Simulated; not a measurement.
# LaAs (CsCl type): a single-point run

The task is a single-point run on LaAs (CsCl type). The structure is shown as the input types it.

Method: DFT r2SCAN, scalar-relativistic, plane waves, PAW.

1 further run of the same task is left out (it didn't finish).

### 1 Starting point

Symmetry: Pm-3m, No. 221, cubic system. The conventional cell has a = 3.743 Å, b = 3.743 Å, c = 3.743 Å, α = 90.00°, β = 90.00°, γ = 90.00°. La (site symmetry m-3m) has 8 As at 3.24 Å as nearest neighbours. As (site symmetry m-3m) has 8 La at 3.24 Å as nearest neighbours.

As a file:

```xyz
2
Lattice="3.7431 0.0000 0.0000 0.0000 3.7431 0.0000 0.0000 0.0000 3.7431" Properties=species:S:1:pos:R:3 pbc="T T T"
La    0.0000    0.0000    0.0000
As    1.8716    1.8716    1.8716
```

### 2 The run

input.yaml reads:

```yaml
crystal:
  lattice:
    - [3.7431204613, 0.0, 0.0]
    - [0.0, 3.7431204613, 0.0]
    - [0.0, 0.0, 3.7431204613]
  atoms:
    - { symbol: La, position: [0.0, 0.0, 0.0] }
    - { symbol: As, position: [0.5, 0.5, 0.5] }
basis:
  ecutwfc: 30
  ecutrho_ratio: 4
kpoints:
  mp_grid: { grid: [10, 10, 10] }
hamiltonian:
  xc: r2scan
scf:
  occupations: { method: gaussian, width: 0.05 }
  max_iter: 100
output:
  forces: true
  stress: true
```

Started as:

```console
$ dft run input.yaml --threads 2 --pin off --max-ram 2662MiB --backend cpu --events-out ev --progress --plain --runs-dir out
```

Q: Will this input give a usable result? If not, why, and what should change?

This run ends as converged, with warnings (cutoff below recommended). It gives a pressure of -1864 GPa, which is large.

In the input, basis.ecutwfc is 30. With so few plane waves the basis is incomplete by a wide margin. The potentials' recommended cutoff is 500 eV.

To check: set basis.ecutwfc to 500.

Timing: of two timed runs behind this (inputs of 2 atoms), the shorter needed 0.57 s of wall time and the longer 4.5 s, on 2 threads of Arm Neoverse V1. Of these: r2SCAN single point, 4.5 s. The hosts were shared, so the times are rough. The program was a development build.
